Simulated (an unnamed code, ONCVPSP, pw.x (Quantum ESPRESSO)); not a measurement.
Equation-of-state test of one ONCV potential (Ru (Z = 44))

ruthenium (Ru), optimised norm-conserving Vanderbilt (ONCV), made with ONCVPSP 4.0.1.1 (patched build) (PBEsol, scalar-relativistic). Core [Ar] 3d10, reference 4s2 4p6 4d7 5s1. Waves: 4s+5s: rc 1.80 bohr, ncon 4, nbas 8, qcut 7.6 1/bohr, 2 projectors; 4p: rc 1.75 bohr, ncon 3, nbas 8, qcut 7.9 1/bohr, 3 projectors, debl 3.1 Ha; 4d: rc 1.35 bohr, ncon 3, nbas 7, qcut 8.3 1/bohr, 2 projectors, debl 0.7 Ha. Local part: polynomial inside 1.35 bohr (lpopt 5, dvloc0 0 Ha). Core correction: none.

Crystal test: bcc Ru in pw.x 7.5, no spin, 15³ k-points, Fermi–Dirac smearing 0.01 Ry, cutoffs 70/280 Ry. The reference is all-electron LAPW (unnamed code) with the same functional, mesh and smearing; V0 and B0 come from Birch–Murnaghan fits to the pressures at five volumes. Errors are pseudo minus all-electron; Δ is the rms difference of the E(V) curves that follow from these fits, minima aligned, over ±6 % about the mean V0. Mesh and smearing are coarse, so the numbers serve the comparison and aren't converged zero-temperature values; the lattice is a test structure that the element need not adopt.

| V (Å³/atom) | P all-electron (GPa) | P pseudo (GPa) |
| --- | --- | --- |
| 13.080 | 18.34 | 18.95 |
| 13.424 | 8.71 | 9.23 |
| 13.768 | 0.38 | 0.82 |
| 14.112 | -6.82 | -6.45 |
| 14.456 | -13.03 | -12.73 |

All-electron: a0 = 3.021 Å (V0 = 13.79 Å³/atom), B0 = 307.4 GPa.

Pseudopotential: mean pressure error (GPa): +0.45; a0 (Å): 3.022; a0 error (%): +0.05; B0 error (%): +0.3; Δ (meV/atom): 1.3.

Q: At the middle volume, how do free energy and pressure move when the wave cutoff is lowered (ecutrho kept at four times it)?

A:

```csv
cutoff (Ry),shift of F (meV/atom),shift of P (GPa)
32,+3869.2,-156.03
42,+765.5,-44.01
56,+46.0,-4.65
```

Input at the middle volume:

```
&control
  calculation='scf', prefix='x', pseudo_dir='./', outdir='./tmp', tstress=.true., disk_io='none'
/
&system
  ibrav=0, nat=1, ntyp=1, ecutwfc=70, ecutrho=280, nbnd=16,
  occupations='smearing', smearing='fd', degauss=0.01
/
&electrons
  conv_thr=1e-09, mixing_beta=0.4, electron_maxstep=70
/
ATOMIC_SPECIES
Ru 1.0 Ru.UPF
CELL_PARAMETERS angstrom
  -1.50986096 1.50986096 1.50986096
  1.50986096 -1.50986096 1.50986096
  1.50986096 1.50986096 -1.50986096
ATOMIC_POSITIONS crystal
Ru 0.0000 0.0000 0.0000
K_POINTS automatic
15 15 15 0 0 0
```

```bash
pw.x < Ru.scf.in > Ru.scf.out
```

Lines of the output:

```
Message from routine setup:
     using ibrav=0 with symmetry is DISCOURAGED, use correct ibrav instead
     lattice parameter (alat)  =       4.9419  a.u.
     unit-cell volume          =      92.9111 (a.u.)^3
     number of electrons       =        16.00
     number of Kohn-Sham states=           16
     kinetic-energy cutoff     =      70.0000  Ry
     charge density cutoff     =     280.0000  Ry
     scf convergence threshold =      1.0E-09
     Exchange-correlation= PBESOL
     number of k points=   120  Fermi-Dirac smearing, width (Ry)=  0.0100
     iteration #  1     ecut=    70.00 Ry     beta= 0.40
     total energy              =    -191.02805149 Ry
     estimated scf accuracy    <       0.13042918 Ry
     iteration #  2     ecut=    70.00 Ry     beta= 0.40
     total energy              =    -191.04635660 Ry
     estimated scf accuracy    <       0.00400121 Ry
     iteration #  3     ecut=    70.00 Ry     beta= 0.40
     total energy              =    -191.04642944 Ry
     estimated scf accuracy    <       0.00081268 Ry
     iteration #  4     ecut=    70.00 Ry     beta= 0.40
     total energy              =    -191.04647878 Ry
     estimated scf accuracy    <       0.00001915 Ry
     iteration #  5     ecut=    70.00 Ry     beta= 0.40
     total energy              =    -191.04648073 Ry
     estimated scf accuracy    <       0.00000097 Ry
     iteration #  6     ecut=    70.00 Ry     beta= 0.40
     total energy              =    -191.04648089 Ry
     estimated scf accuracy    <       0.00000006 Ry
     iteration #  7     ecut=    70.00 Ry     beta= 0.40
     total energy              =    -191.04648089 Ry
     estimated scf accuracy    <          1.4E-09 Ry
     iteration #  8     ecut=    70.00 Ry     beta= 0.40
     the Fermi energy is    23.1482 ev
!    total energy              =    -191.04648089 Ry
     estimated scf accuracy    <          4.0E-11 Ry
     smearing contrib. (-TS)   =      -0.00827255 Ry
     The total energy is F=E-TS. E is the sum of the following terms:
     one-electron contribution =     -37.42800744 Ry
     hartree contribution      =      29.67868254 Ry
     xc contribution           =     -20.02727818 Ry
     ewald contribution        =    -163.26160526 Ry
     convergence has been achieved in   8 iterations
          total   stress  (Ry/bohr**3)                   (kbar)     P=        8.18
     Message from routine punch:
     Nothing written, as per user request (disk_io='none')
```

The run at the middle volume (120 k-points, 8 iterations) took about 42 s on one core of a shared host (Neoverse-N1, 64 threads, 124 GiB, load 58).
